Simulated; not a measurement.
A strain series on AsSb (puckered monolayer) with r2SCAN; the unstrained cell is the r2SCAN minimum. Values at 0 K without nuclear motion; spin polarisation is off, and the phase may be a hypothetical one.

Input of the unstrained run:
```yaml
crystal:
  lattice:
    - [4.9129172374, 0.0, 0.0]
    - [0.0, 3.9448011855, 0.0]
    - [0.0, 0.0, 28.6240584356]
  atoms:
    - { symbol: As, position: [0.0484718682, 0.0, 0.3737484915] }
    - { symbol: Sb, position: [0.4159602564, 0.5, 0.379955796] }
    - { symbol: Sb, position: [0.5840397436, 0.5, 0.2838214962] }
    - { symbol: As, position: [0.9515281318, 0.0, 0.2900288007] }
  periodic: [true, true, false]
kpoints:
  mp_grid: { grid: [6, 6, 1] }
  band_path:
    path:
      - [0.0, 0.0, 0.0]
      - [0.5, 0.0, 0.0]
      - [0.5, 0.5, 0.0]
      - [0.0, 0.5, 0.0]
      - [0.4, 0.0, 0.0]
      - [0.380208, 0.0, 0.0]
    npoints: 1
hamiltonian:
  xc: r2scan
scf:
  occupations: { method: fixed }
  n_extra_bands: 5
output:
  forces: true
  stress: true
  eigenvalues: true
```

Its main results, and the levels near the gap at the points of the path (eV from the Fermi energy, bands numbered from 0, names kept under strain):
```
Crystal: 4 atoms, lattice volume = 554.748 Å³
Basis set: ecut = 500 eV, 14047 PW (Γ)
Symmetry: 4 space group operations
Space group: P2/m (ITA 10)
k-points: 16 of 36
Free energy (F): -22727.118786 eV
Fermi energy:    -4.611594 eV
--- Forces (eV/Å), atoms counted from 1 ---
  atom   1  As    -0.00103      0.00000    -0.00218
  atom   2  Sb      0.00059      0.00000    -0.00023
  atom   3  Sb    -0.00059      0.00000      0.00023
  atom   4  As      0.00103      0.00000      0.00218
--- 2D stress c σ (N/m, compression-positive) ---
        0.008523       0.000000       0.000000
        0.000000       0.001261       0.000000
        0.000000       0.000000       0.000000
  P = ½ c Tr σ = 0.0049 N/m
```
```tsv
point	band_27	band_28	band_29	band_30	band_31	band_32
Γ	-1.541	-1.159	-0.183	0.886	2.248	2.668
X	-1.392	-0.696	-0.338	1.292	1.747	2.710
S	-3.513	-1.718	-1.175	2.577	2.620	4.191
Y	-1.739	-1.739	-1.650	1.116	1.431	1.641
(0.400,0,0)	-1.335	-1.316	0.108	1.023	2.003	2.606
(0.380,0,0)	-1.490	-1.292	0.131	1.020	2.033	2.550
```

Uniaxial -1.5 % along y, other directions held. The input changes in these blocks:
```yaml
crystal:
  lattice:
    - [4.9129172374, 0.0, 0.0]
    - [0.0, 3.8856291677, 0.0]
    - [0.0, 0.0, 28.6240584356]
  atoms:
    - { symbol: As, position: [0.0474947926, 0.0, 0.3737551956] }
    - { symbol: Sb, position: [0.41723146, 0.5, 0.3800673234] }
    - { symbol: Sb, position: [0.58276854, 0.5, 0.2837099688] }
    - { symbol: As, position: [0.9525052074, 0.0, 0.2900220966] }
  periodic: [true, true, false]
kpoints:
  mp_grid: { grid: [6, 6, 1] }
  band_path:
    path:
      - [0.0, 0.0, 0.0]
      - [0.5, 0.0, 0.0]
      - [0.5, 0.5, 0.0]
      - [0.0, 0.5, 0.0]
      - [0.4, 0.0, 0.0]
      - [0.386719, 0.0, 0.0]
    npoints: 1
```

```
Crystal: 4 atoms, lattice volume = 546.427 Å³
Basis set: ecut = 500 eV, 13839 PW (Γ)
Symmetry: 4 space group operations
Space group: P2/m (ITA 10)
k-points: 16 of 36
Free energy (F): -22727.110001 eV
Fermi energy:    -4.609143 eV
--- Forces (eV/Å), atoms counted from 1 ---
  atom   1  As      0.00035      0.00000      0.00148
  atom   2  Sb      0.00054      0.00000    -0.00050
  atom   3  Sb    -0.00054      0.00000      0.00050
  atom   4  As    -0.00035      0.00000    -0.00148
--- 2D stress c σ (N/m, compression-positive) ---
        0.306260       0.000000       0.000000
        0.000000       0.983660       0.000000
        0.000000       0.000000       0.000000
  P = ½ c Tr σ = 0.6450 N/m
```
```tsv
point	band_27	band_28	band_29	band_30	band_31	band_32
Γ	-1.639	-1.028	-0.163	0.824	2.412	2.877
X	-1.245	-0.621	-0.259	1.407	1.897	2.826
S	-3.546	-1.737	-1.169	2.597	2.628	4.199
Y	-1.750	-1.729	-1.664	1.062	1.387	1.621
(0.400,0,0)	-1.284	-1.172	0.151	1.186	2.128	2.618
(0.387,0,0)	-1.394	-1.157	0.160	1.190	2.136	2.588
```

r2SCAN: the gap goes from 0.755 to 0.664 eV (-0.091 eV); the edges go from Γ–X (0.76) → Γ to Γ–X (0.77) → Γ.

Xy shear, engineering strain (angle) +4.0 %. The input changes in these blocks:
```yaml
crystal:
  lattice:
    - [4.9129172374, 0.0982583447, 0.0]
    - [0.0788960237, 3.9448011855, 0.0]
    - [0.0, 0.0, 28.6240584356]
  atoms:
    - { symbol: As, position: [0.0484567216, 0.0071862404, 0.3737212416] }
    - { symbol: Sb, position: [0.4160693099, 0.4910975012, 0.379945932] }
    - { symbol: Sb, position: [0.5839306901, 0.5089024988, 0.2838313602] }
    - { symbol: As, position: [0.9515432784, -0.0071862404, 0.2900560506] }
  periodic: [true, true, false]
kpoints:
  mp_grid: { grid: [6, 6, 1] }
  band_path:
    path:
      - [0.0, 0.0, 0.0]
      - [0.5, 0.0, 0.0]
      - [0.5, 0.5, 0.0]
      - [0.0, 0.5, 0.0]
      - [0.4, 0.0, 0.0]
      - [0.38151, -0.002604, 0.0]
    npoints: 1
```

```
Crystal: 4 atoms, lattice volume = 554.526 Å³
Basis set: ecut = 500 eV, 14053 PW (Γ)
Symmetry: 2 space group operations
Space group: P-1 (ITA 2)
k-points: 20 of 36
Free energy (F): -22727.101214 eV
Fermi energy:    -4.595111 eV
--- Forces (eV/Å), atoms counted from 1 ---
  atom   1  As    -0.00061      0.00012      0.00003
  atom   2  Sb      0.00082    -0.00002      0.00013
  atom   3  Sb    -0.00082      0.00002    -0.00013
  atom   4  As      0.00061    -0.00012    -0.00003
--- 2D stress c σ (N/m, compression-positive) ---
        0.098361      -0.725307       0.000000
       -0.725307       0.047771       0.000000
        0.000000       0.000000       0.000000
  P = ½ c Tr σ = 0.0731 N/m
```
```tsv
point	band_27	band_28	band_29	band_30	band_31	band_32
Γ	-1.580	-1.165	-0.191	0.871	2.231	2.586
X	-1.425	-0.687	-0.324	1.277	1.733	2.697
S	-3.525	-1.770	-1.147	2.517	2.628	4.123
Y	-1.804	-1.759	-1.618	1.100	1.389	1.674
(0.400,0,0)	-1.356	-1.327	0.124	1.007	1.988	2.582
(0.382,-0.003,0)	-1.478	-1.321	0.144	1.002	2.018	2.534
```

r2SCAN: the gap goes from 0.755 to 0.727 eV (-0.028 eV); the edges go from Γ–X (0.76) → Γ to (0.382, -0.003, 0) → Γ.

Another run changes these blocks:
```yaml
crystal:
  lattice:
    - [4.8883526512, 0.0, 0.0]
    - [0.0, 3.9250771796, 0.0]
    - [0.0, 0.0, 28.6240584356]
  atoms:
    - { symbol: As, position: [0.0473106203, 0.0, 0.3737571334] }
    - { symbol: Sb, position: [0.4172547984, 0.5, 0.3800629716] }
    - { symbol: Sb, position: [0.5827452016, 0.5, 0.2837143206] }
    - { symbol: As, position: [0.9526893797, 0.0, 0.2900201588] }
  periodic: [true, true, false]
kpoints:
  mp_grid: { grid: [6, 6, 1] }
  band_path:
    path:
      - [0.0, 0.0, 0.0]
      - [0.5, 0.0, 0.0]
      - [0.5, 0.5, 0.0]
      - [0.0, 0.5, 0.0]
      - [0.4, 0.0, 0.0]
      - [0.384115, 0.0, 0.0]
    npoints: 1
output:
  forces: true
  stress: true
  eigenvalues: true
  write_density: true
  write_potential: true
  elf: true
  volumetric_format: npy
```

```
Crystal: 4 atoms, lattice volume = 549.214 Å³
Basis set: ecut = 500 eV, 13903 PW (Γ)
Symmetry: 4 space group operations
Space group: P2/m (ITA 10)
k-points: 16 of 36
Free energy (F): -22727.116954 eV
Fermi energy:    -4.582916 eV
--- Forces (eV/Å), atoms counted from 1 ---
  atom   1  As      0.00073      0.00000      0.00495
  atom   2  Sb      0.00155      0.00000    -0.00124
  atom   3  Sb    -0.00155      0.00000      0.00124
  atom   4  As    -0.00073      0.00000    -0.00495
--- 2D stress c σ (N/m, compression-positive) ---
        0.189214       0.000000       0.000000
        0.000000       0.419161       0.000000
        0.000000       0.000000       0.000000
  P = ½ c Tr σ = 0.3042 N/m
```
```tsv
point	band_27	band_28	band_29	band_30	band_31	band_32
Γ	-1.613	-1.146	-0.187	0.833	2.291	2.739
X	-1.358	-0.666	-0.307	1.311	1.783	2.703
S	-3.557	-1.767	-1.208	2.564	2.622	4.224
Y	-1.766	-1.745	-1.666	1.082	1.378	1.621
(0.400,0,0)	-1.320	-1.284	0.135	1.052	2.031	2.594
(0.384,0,0)	-1.447	-1.265	0.151	1.051	2.049	2.550
```

Task: Which strain is this, and what did it do?

Result: In-plane biaxial -0.5 %, atoms relaxed again. r2SCAN: the gap goes from 0.755 to 0.682 eV (-0.073 eV); the edges go from Γ–X (0.76) → Γ to Γ–X (0.77) → Γ.

Another run changes these blocks:
```yaml
crystal:
  lattice:
    - [4.8146588926, 0.0, 0.0]
    - [0.0, 3.9448011855, 0.0]
    - [0.0, 0.0, 28.6240584356]
  atoms:
    - { symbol: As, position: [0.045369055, 0.0, 0.3738099532] }
    - { symbol: Sb, position: [0.4198120188, 0.5, 0.3802263606] }
    - { symbol: Sb, position: [0.5801879812, 0.5, 0.2835509316] }
    - { symbol: As, position: [0.954630945, 0.0, 0.289967339] }
  periodic: [true, true, false]
kpoints:
  mp_grid: { grid: [6, 6, 1] }
  band_path:
    path:
      - [0.0, 0.0, 0.0]
      - [0.5, 0.0, 0.0]
      - [0.5, 0.5, 0.0]
      - [0.0, 0.5, 0.0]
      - [0.4, 0.0, 0.0]
      - [0.384115, 0.0, 0.0]
    npoints: 1
output:
  forces: true
  stress: true
  eigenvalues: true
  write_density: true
  write_potential: true
  elf: true
  volumetric_format: npy
```

```
Crystal: 4 atoms, lattice volume = 543.653 Å³
Basis set: ecut = 500 eV, 13779 PW (Γ)
Symmetry: 4 space group operations
Space group: P2/m (ITA 10)
k-points: 16 of 36
Free energy (F): -22727.114585 eV
Fermi energy:    -4.504950 eV
--- Forces (eV/Å), atoms counted from 1 ---
  atom   1  As      0.00093      0.00000      0.00101
  atom   2  Sb      0.00016      0.00000      0.00043
  atom   3  Sb    -0.00016      0.00000    -0.00043
  atom   4  As    -0.00093      0.00000    -0.00101
--- 2D stress c σ (N/m, compression-positive) ---
        0.348765       0.000000       0.000000
        0.000000       0.413385       0.000000
        0.000000       0.000000       0.000000
  P = ½ c Tr σ = 0.3811 N/m
```
```tsv
point	band_27	band_28	band_29	band_30	band_31	band_32
Γ	-1.695	-1.273	-0.218	0.757	2.218	2.690
X	-1.443	-0.674	-0.324	1.227	1.700	2.531
S	-3.642	-1.884	-1.310	2.508	2.615	4.318
Y	-1.852	-1.740	-1.686	1.056	1.283	1.595
(0.400,0,0)	-1.366	-1.338	0.157	0.931	1.954	2.435
(0.384,0,0)	-1.464	-1.348	0.175	0.929	1.969	2.431
```

Task: Which strain is this, and what did it do?

Result: Uniaxial -2.0 % along x, other directions held, atoms relaxed again. r2SCAN: the gap goes from 0.755 to 0.582 eV (-0.173 eV); the edges go from Γ–X (0.76) → Γ to Γ–X (0.77) → Γ.

No spin-orbit coupling is included; it can move band edges with weight on the heavy atoms by tenths of an eV.

For some runs the program warns that the potential is rough where the density is thin, which bears on empty states near the vacuum.

Time and hardware: 5 timed runs behind this (r2SCAN single point; inputs of 4 atoms) took 15 to 18 s of wall time each (median 16 s), on 4 threads of Arm Neoverse V2. Launch command: `dft run input.yaml --threads 4 --pin off --max-ram 5529MiB --backend cpu --events-out ev --progress --plain --runs-dir out`. The hosts were shared, so the times are rough. The program was a development build.
